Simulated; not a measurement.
**EuI2 (fluorite): a single-point run**

Aim: a sound single-point run of EuI2 (fluorite). The structure is shown as the input types it.

Computed with an electronic-structure code (DFT PBE+U, scalar-relativistic, plane waves, PAW, unless a step's input says otherwise).

2 further runs of the same task are left out: 1 that didn't finish, 1 set aside as unsound or not needed.

## 1. The system as given

Symmetry: Fm-3m, No. 225, cubic system. Conventional cell: a = 8.013 Å, b = 8.013 Å, c = 8.013 Å, α = 90.00°, β = 90.00°, γ = 90.00°. Eu (site symmetry m-3m) has 8 I at 3.47 Å as nearest neighbours. Around I (site symmetry -43m) lie 4 Eu at 3.47 Å.

As a file:

```cif
data_structure
_symmetry_space_group_name_H-M 'Fm-3m'
_symmetry_Int_Tables_number 225
_cell_length_a 8.0132
_cell_length_b 8.0132
_cell_length_c 8.0132
_cell_angle_alpha 90.000
_cell_angle_beta 90.000
_cell_angle_gamma 90.000
_cell_volume 514.54
loop_
_atom_site_label
_atom_site_type_symbol
_atom_site_symmetry_multiplicity
_atom_site_Wyckoff_symbol
_atom_site_fract_x
_atom_site_fract_y
_atom_site_fract_z
_atom_site_occupancy
Eu1 Eu 4 a 0.00000 0.00000 0.00000 1
I1 I 8 c 0.25000 0.75000 0.75000 1
```

## 2. The calculation

input.yaml

```yaml
crystal:
  lattice:
    - [0.0, 4.0066159348, 4.0066159348]
    - [4.0066159348, 0.0, 4.0066159348]
    - [4.0066159348, 4.0066159348, 0.0]
  atoms:
    - { symbol: Eu, position: [0.0, 0.0, 0.0], spin: 7.0 }
    - { symbol: I, position: [0.25, 0.25, 0.25] }
    - { symbol: I, position: [0.75, 0.75, 0.75] }
basis:
  ecutwfc: 30
  ecutrho_ratio: 4
kpoints:
  mp_grid: { grid: [6, 6, 6] }
hamiltonian:
  xc: pbe
  hubbard: { sites: [{ species: Eu, l: f, u_eff: 6.0 }] }
scf:
  occupations: { method: gaussian, width: 0.05 }
  max_iter: 60
output:
  forces: true
  stress: true
magnetization:
  spin_polarized: true
```

On the command line:

```
> dft run input.yaml --threads 2 --pin off --max-ram 2662MiB --backend cpu --events-out ev --progress --plain --runs-dir out
```

Q: Will this input give a usable result? If not, why, and what should change?

The program finished normally, with warnings (cutoff below recommended, filled band counts differ across k points, open shell order search failed). It gives a pressure of -1543 GPa, which is large.

The suspect setting: basis.ecutwfc is 30. With so few plane waves the basis is incomplete by a wide margin. The potentials' recommended cutoff is 420 eV.

The test: set basis.ecutwfc to 420.

Time and hardware: of two timed runs behind this (inputs of 3 atoms), the shorter took 1.8 s of wall time and the longer 35 s, on 2 threads of Arm Neoverse V1. The hosts were shared with other jobs. The program was a development build.
